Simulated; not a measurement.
## HfVSe₄: which spin order is lowest?

Method: DFT PBE, scalar-relativistic, plane waves, PAW. Cutoff 420 eV, Γ-centred meshes of about 0.25 Å⁻¹ or finer for metals and 0.3 Å⁻¹ for insulators (2π included), Gaussian smearing. Collinear spin where magnetic atoms keep a moment.

The cell below was relaxed from parallel moments. Cell and atoms were then relaxed again from each of the other starts listed; signs follow the order of the atoms, and wave vectors are in units of this cell's reciprocal vectors.

```xyz
6
Lattice="3.5286 0.0000 0.0000 -1.7643 3.0558 0.0000 0.0000 0.0000 14.1350" Properties=species:S:1:pos:R:3 pbc="T T T"
Hf    0.0000    2.0372    0.0000
V     0.0000    2.0372    7.0675
Se    0.0000    0.0000    1.7208
Se    1.7643    1.0186    5.5142
Se    1.7643    1.0186    8.6208
Se    0.0000    0.0000   12.4142
```

A. parallel moments
B. no spin polarisation
C. cell doubled with wave vector (0, 0, ½), moments reversed in the second half

Question: Which order is lowest, and what are the energies and moments?

Answer: C (opposed moments up to 1.0 μB) is level with A within the noise.

```tsv
start	ends with	ΔE (meV/atom)	largest site moment (μB)	net moment (μB/atom)	V (Å³/atom)	gap on mesh (eV)	group
C	opposed	0	1.02	0.00	25.40	0.12	P-6m2
A	ferromagnetic	0	1.02	0.17	25.40	0.07	P-6m2
B	no moments	21	0.00	0.00	24.64	0.00	P-6m2
```

Only these collinear orders were computed (1 further start didn't finish or ended in doubt).

The k mesh leaves some 4 meV/atom of noise in the energy of each metallic cell. No dispersion correction is applied, so the spacing and binding between layers, chains or molecules are poorly described. These runs have no spin–orbit coupling, which can matter for Hf. No Hubbard U is applied to the 3d shell of V.

Cost: 3 of the runs behind this (PBE cell relaxation; inputs of 6 to 12 atoms) needed 6 to 15 min of wall time each, on one thread of AMD EPYC 7R43 (Zen 3). Launch command: `dft run input.yaml --threads 1 --pin off --max-ram 2560MiB --backend cpu --events-out ev --progress --plain --runs-dir out`. The hosts were shared, so the times are rough. The program was a development build.
